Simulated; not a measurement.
**Structure search: one Zn2Pb3 candidate**

Theory: DFT PBE, scalar-relativistic, plane waves, PAW. Cutoff 420 eV, Gaussian smearing, Γ-centred meshes. Cell and atoms relax first on a coarse mesh, the cell is then made exact in the group found at 0.06 to 0.08 Å, and last on a converged mesh; the steps can't lower the symmetry of their start. No spin polarisation.

The cell of Zn2Pb3 is invented: random cell by space group and Wyckoff sites (Cmmm, No. 65). Its size is a rough estimate.

```cif
data_structure
_symmetry_space_group_name_H-M 'Cmmm'
_symmetry_Int_Tables_number 65
_cell_length_a 6.2855
_cell_length_b 7.5098
_cell_length_c 4.9719
_cell_angle_alpha 90.000
_cell_angle_beta 90.000
_cell_angle_gamma 90.000
_cell_volume 234.69
loop_
_atom_site_label
_atom_site_type_symbol
_atom_site_symmetry_multiplicity
_atom_site_Wyckoff_symbol
_atom_site_fract_x
_atom_site_fract_y
_atom_site_fract_z
_atom_site_occupancy
Zn1 Zn 4 l 0.50000 0.00000 0.75991 1
Pb1 Pb 4 j 0.50000 0.73657 0.50000 1
Pb2 Pb 2 a 0.00000 0.00000 0.00000 1
```

The zero of energy is the elements' standard structures at the same level; no fitted shifts are applied.

Problem. Describe the relaxed structure.

Solution. The symmetry stays Cmmm (No. 65). The volume per atom grows by 23.8 %, from 23.5 to 29.1 Å³. The shortest distance goes from 2.36 Å (Zn–Pb) to 2.53 Å (Zn–Zn). Conventional cell: a = 6.117 Å, b = 9.223 Å, c = 5.150 Å. Zn is surrounded by 2 Zn at 2.53–2.62 Å, 2 Pb at 3.04 Å, 2 Pb at 3.31 Å and 4 Pb at 3.81 Å; Pb on a site of symmetry m2m has 2 Zn at 3.04 Å, 4 Pb at 3.18 Å, 1 Pb at 3.73 Å and 4 Zn at 3.81 Å; around Pb on a site of symmetry mmm lie 4 Pb at 3.18 Å and 4 Zn at 3.31 Å.

```
Zn Pb
1.0
     3.05834   -4.61164    0.00000
     3.05834    4.61164    0.00000
     0.00000    0.00000    5.14987
Zn Pb
2 3
Cartesian
  3.0583 0.0000 3.8842
  3.0583 0.0000 1.2656
  3.0583 -2.7473 2.5749
  3.0583 2.7473 2.5749
  0.0000 0.0000 0.0000
```

Problem. Give its energy and gap.

Solution. The energy over the elements is +0.22 eV/atom and the gap on the 6×6×6 mesh of the 5-atom cell is 0 eV (a metal).

The separate elements lie lower, so it is unstable against them.

The last run used Gaussian smearing of 0.10 eV. These runs have no spin–orbit coupling, which can matter for Pb. Symmetry constrained the relaxation, so the result can be a saddle point. Another cell of the same search, in P-3m1, lies 80 meV/atom lower, so this cell isn't the stable form at this level.

Timing: 3 of the runs behind this (PBE cell relaxation; inputs of 5 atoms) took 37 s to 2.3 min of wall time each, on one thread of Intel Xeon Platinum 8375C (Ice Lake). Launch command: `dft run input.yaml --threads 1 --pin off --max-ram 2560MiB --backend cpu --events-out ev --progress --plain --runs-dir out`. The hosts were shared, so the times are rough. The program was a development build.
